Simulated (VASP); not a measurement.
# BaS: convergence, self-consistent run

BaS, molecule in box, 2 atoms in the cell. PBE; PAW potentials S, Ba_sv (PBE set). VASP 6.6.1. The cell is changed on purpose: last atom moved by 0.08 Å along z.

Wanted: energy within 10 meV/atom.

What the run is for: energy.

Caution: the series after EDIFF ran at its loose choice, so their scatter is partly unfinished convergence.

POSCAR:
```
BaS
1.0
    9.0000000000      0.0000000000      0.0000000000
    0.0000000000      9.0000000000      0.0000000000
    0.0000000000      0.0000000000     12.0000000000
S Ba
1 1
Direct
    0.5014444400      0.5023333300      0.3983583300
    0.5014444400      0.5023333300      0.6139750000
```

The series start from Plane-wave cutoff (eV): 340; Precision mode (PREC): Accurate; Electronic threshold (eV): 1e-6; Bands in all (NBANDS): 18; Aspherical gradient terms in the spheres (LASPH): yes; Projection operators (LREAL): Auto, ROPT -0.00025; Electronic algorithm: ALGO=Normal; Delay and inner steps: defaults; Density mixing: defaults. Each series keeps the choices made before it, and each single choice may use up half of a tolerance.

## Plane-wave cutoff (eV)

| Plane-wave cutoff (eV) | Energy less reference (meV/atom) | SCF iterations | Time (s) |
|---|---|---|---|
| 260 | 2 | 26 | 24 |
| 300 | 1 | 26 | 36 |
| 340 | 0 | 26 | 34 |
| 390 | 0 | 26 | 56 |
| 470 | 0 | 26 | 64 |
| 590 (reference) | 0 | 26 | 87 |

Chosen: 260, the loosest value from which every tighter one stays within half of the tolerance.

## Precision mode (PREC)

| Precision mode (PREC) | Energy less reference (meV/atom) | SCF iterations | Time (s) |
|---|---|---|---|
| SingleN | -1 | 25 | 6.2 |
| Normal | 0 | 26 | 9.3 |
| Accurate (reference) | 0 | 26 | 24 |

Chosen: SingleN.

## Electronic threshold (eV)

| Electronic threshold (eV) | Energy less reference (meV/atom) | SCF iterations | Time (s) |
|---|---|---|---|
| 0.001 | 0 | 18 | 4.6 |
| 0.0001 | 0 | 20 | 5.1 |
| 1e-5 | 0 | 23 | 5.7 |
| 1e-6 | 0 | 25 | 6.2 |
| 1e-7 | 0 | 28 | 7.0 |
| 1e-8 (reference) | 0 | 29 | 7.3 |

Chosen: 0.001.

## Bands in all (NBANDS)

| Bands in all (NBANDS) | Energy less reference (meV/atom) | SCF iterations | Time (s) |
|---|---|---|---|
| 9 | 0 | 18 | 3.3 |
| 10 | 0 | 18 | 3.3 |
| 12 | 1 | 16 | 3.6 |
| 14 | 0 | 17 | 4.2 |
| 18 | 0 | 18 | 4.6 |
| 28 (reference) | 0 | 18 | 5.1 |

Chosen: 9.

## Aspherical gradient terms in the spheres (LASPH)

| Aspherical gradient terms in the spheres (LASPH) | Energy less reference (meV/atom) | SCF iterations | Time (s) |
|---|---|---|---|
| yes | 0 | 18 | 3.3 |
| no | 2 | 16 | 2.1 |

Chosen: yes; no would be accurate enough too and is faster here.

## Projection operators (LREAL)

| Projection operators (LREAL) | Energy less reference (meV/atom) | SCF iterations | Time (s) |
|---|---|---|---|
| Auto, ROPT -0.005 | -3 | 18 | 3.5 |
| Auto, ROPT -0.002 | 2 | 18 | 3.5 |
| Auto, ROPT -0.001 | -1 | 18 | 3.4 |
| Auto, ROPT -0.0005 | -1 | 18 | 3.4 |
| Auto, ROPT -0.00025 | 0 | 18 | 3.3 |
| Auto, ROPT -0.0001 | 0 | 18 | 3.5 |
| False (reference) | 0 | 18 | 3.4 |

Chosen: Auto, ROPT -0.005.

## Electronic algorithm

| Electronic algorithm | Energy less reference (meV/atom) | SCF iterations | Time (s) |
|---|---|---|---|
| ALGO=Normal | 0 | 18 | 3.5 |
| ALGO=Fast | 0 | 19 | 3.7 |
| ALGO=VeryFast | 0 | 24 | 3.3 |
| ALGO=All ISEARCH=1 | 0 | 15 | 3.8 |
| ALGO=All ISEARCH=0 | 0 | 15 | 3.4 |
| ALGO=Damped TIME=0.4 | 0 | 22 | 3.5 |
| ALGO=Damped TIME=0.1 | 0 | 33 | 4.6 |
| ALGO=Old Fast | 1 | 17 | 2.9 |

Chosen: ALGO=Normal; no other choice that stays within half of the tolerance saves 30 % of the time.

## Delay and inner steps

| Delay and inner steps | Energy less reference (meV/atom) | SCF iterations | Time (s) |
|---|---|---|---|
| defaults | 0 | 18 | 3.5 |
| NELMDL=-2 | 0 | 17 | 3.4 |
| NELMDL=-8 | 1 | 19 | 3.4 |
| NELMDL=-12 | 1 | 23 | 3.4 |
| NRMM=2 | 7 | 14 | 2.7 |
| NRMM=6 | 0 | 18 | 3.6 |
| WEIMIN=0.001 | 0 | 18 | 3.4 |

Chosen: defaults.

## Density mixing

| Density mixing | Energy less reference (meV/atom) | SCF iterations | Time (s) |
|---|---|---|---|
| defaults | 0 | 18 | 3.5 |
| AMIN=0.01 | 1 | 16 | 3.1 |
| AMIX=0.2 AMIN=0.01 | 2 | 21 | 4.1 |
| BMIX=3.0 AMIN=0.01 | 9 | 22 | 4.3 |
| AMIX=0.1 BMIX=0.0001 | 0 | 19 | 3.8 |
| AMIX=0.2 | 0 | 18 | 3.4 |
| MAXMIX=-10 | 1 | 16 | 3.3 |
| AMIX=0.4 AMIN=0.6 IMIX=2 | 0 | 25 | 4.6 |

Chosen: defaults.

All of these runs have EDIFF = 0.001, as chosen above, so part of the differences may be unfinished self-consistency or another electronic state.

## All choices together

| Input | Energy less reference (meV/atom) |
|---|---|
| the program's defaults (naive) | 13 |
| chosen settings | -2 |
| reference settings throughout | 0 |

The tolerance is met.

## The input

INCAR:
```
  GGA = PE
  ISMEAR = 0
  SIGMA = 0.03
  LWAVE = False
  LCHARG = False
  ISIF = 0
  PREC = SingleN
  LASPH = True
  LREAL = Auto
  ALGO = Normal
  EDIFF = 0.001
  NELM = 120
  GGA_COMPAT = False
  ENCUT = 260
  EFERMI = MIDGAP
  NBANDS = 9
  ROPT = -0.005 -0.005
```

KPOINTS:
```
k-points
0
Gamma
  1 1 1
```

Commands:
```
cat potpaw_PBE.64/S/POTCAR potpaw_PBE.64/Ba_sv/POTCAR > POTCAR
mpirun -np 1 vasp_gam > vasp.out
```

The chosen input took VASP 6.6.1 3.5 s on 1 core (Intel Xeon Platinum 8488C (Sapphire Rapids)), a shared host.

## An input that fails: too few bands

VASP's message: The number of bands is not sufficient to hold all electrons. I am sorry, but this calculation does not make sense. If you want to calculate only selected states, you need to set either EFERMI or EREF. EREF specifies around which energy states are supposed to be calculated. I found NBANDS = 7, NELECT = ….

Changes against the starting input:
```
- NELM = 120
- NBANDS = 18
+ NELM = 53
+ NBANDS = 7
```
